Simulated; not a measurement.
Level of theory: DFT, PBE, scalar-relativistic, no spin polarisation; plane waves to 420 eV with PAW datasets, 6×6×6 k-mesh, Gaussian smearing of 0.05 eV. The datasets are the program's generated set soft_2.

A crystal of composition XS2, relaxed at this level of theory, gives this pattern between 10° and 80°.

Cu Kα1 powder pattern (kinematic, no thermal factors).
2θ (°) (relative intensity): 23.06 (100), 26.69 (25), 38.10 (71), 45.00 (54), 47.12 (8), 54.98 (12), 60.39 (23), 62.13 (12), 68.84 (26), 73.68 (18)

**Question.** Which lattice and cell does the pattern come from?

**Answer.** Cubic, space group Fm-3m (No. 225), a = 6.676 Å, b = 6.676 Å, c = 6.676 Å, α = 90.00°, β = 90.00°, γ = 90.00°. The line positions fix the lattice at most, not the space group, and lines under 1 % of the strongest aren't listed; this is the group of the computed cell.

The calculation on XS2, where X is one element, gave:

```json
{
 "Band gap": "2.55 eV (band path included; the mesh alone gives 2.60 eV)",
 "Smallest direct gap": "2.63 eV",
 "Bader charges": "X 2.31; S -1.15 e",
 "f electrons (orthogonalised atomic orbitals)": "X 0.73",
 "Formation energy from the elements (0 K, uncorrected)": "-2.03 eV/atom",
 "Bulk modulus (Birch–Murnaghan)": "89 GPa",
 "Pressure derivative B0′": "4.0",
 "Shear modulus (Hill)": "30 GPa",
 "Young's modulus": "82 GPa",
 "Poisson's ratio": "0.35",
 "Elastically stable": "yes"
}
```

Sites: X on 4a, S on 8c.

**Question.** Which element is X?
A. Pa
B. Ra
C. Th
D. Ac

**Answer.** C. X is Th, so the compound is ThS2.

The start was a prototype's sites filled with these elements. The Crystallography Open Database lists the compound in space group Pnma, so this is a trial structure.

Kohn–Sham gaps of semilocal functionals lie under measured ones, often by a third or more. For elements this heavy, spin–orbit coupling would shift levels and gaps; it isn't included here.

Wall-clock times with 3 atoms in the input, where recorded: PBE single point (8 runs), 0.53 to 8.1 s each; PBE elastic-constant run, 9 s. They ran on 2 threads of Intel Xeon 6975P-C (Granite Rapids). Launch command: `dft run input.yaml --threads 2 --pin off --max-ram 3072MiB --backend cpu --events-out ev --progress --plain --runs-dir out`. This isn't a like-for-like benchmark. The hosts were shared, so the times are rough. The program was a development build.
